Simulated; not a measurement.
**Stability checks on a candidate for BeTe**

It was reached by relaxing an invented guess, and it needn't be the stable form of this composition.

Theory: DFT PBE, scalar-relativistic, plane waves, PAW. Cutoff 420 eV, Γ-centred 4×4×4 mesh (16-atom cell), Gaussian smearing of 0.02 eV, no spin polarisation.

```
CELL_PARAMETERS angstrom
6.83497 0.00000 0.00000
0.00000 8.02232 0.00000
0.00000 0.00000 6.96607
ATOMIC_POSITIONS crystal
Be 0.83641 0.86729 0.58693
Be 0.66359 0.13271 0.08693
Be 0.16359 0.13271 0.41307
Be 0.33641 0.86729 0.91307
Be 0.16359 0.36729 0.91307
Be 0.33641 0.63271 0.41307
Be 0.66359 0.36729 0.58693
Be 0.83641 0.63271 0.08693
Te 0.69879 0.86669 0.90946
Te 0.80121 0.13331 0.40946
Te 0.19879 0.86669 0.59054
Te 0.30121 0.13331 0.09055
Te 0.30121 0.36669 0.59054
Te 0.19879 0.63331 0.09055
Te 0.69879 0.63331 0.40946
Te 0.80121 0.36669 0.90946
```

The zero of energy is the elements' standard structures at the same level; no fitted shifts are applied.

Problem. These tests were run: energy against the elements; random kick, then relaxation without symmetry; phonons at Γ; elastic tensor. What do they show?

Solution.

| test | result |
| --- | --- |
| energy against the elements | −0.296 eV/atom |
| random kick, then relaxation without symmetry | returns |
| phonons at Γ | lowest optical mode 50 cm⁻¹ |
| elastic tensor | least eigenvalue 23 GPa |

It fails none of these tests. Whether a mixture of other phases lies lower isn't tested here. Phonons away from Γ weren't computed.

Spin–orbit coupling, which can matter for Te, is left out. The reference form of Te is held partly by dispersion forces, which this level lacks. The kick test ran on a coarse mesh. The run for the phonons used a 4×4×4 k mesh. The run for the elastic tensor used a 4×4×4 k mesh.

Wall-clock times, where recorded: PBE single point (16 atoms), 8.7 s; PBE cell relaxation (16 atoms), 35 s; PBE phonon run, 12 min; PBE elastic-constant run (16 atoms), 16 min. They ran on 4 threads of Arm Neoverse V1. Launch command: `dft run input.yaml --threads 4 --pin off --max-ram 8192MiB --backend cpu --events-out ev --progress --plain --runs-dir out`. The times give a sense of scale, and aren't a controlled comparison. The hosts were shared, so the times are rough. The program was a development build.
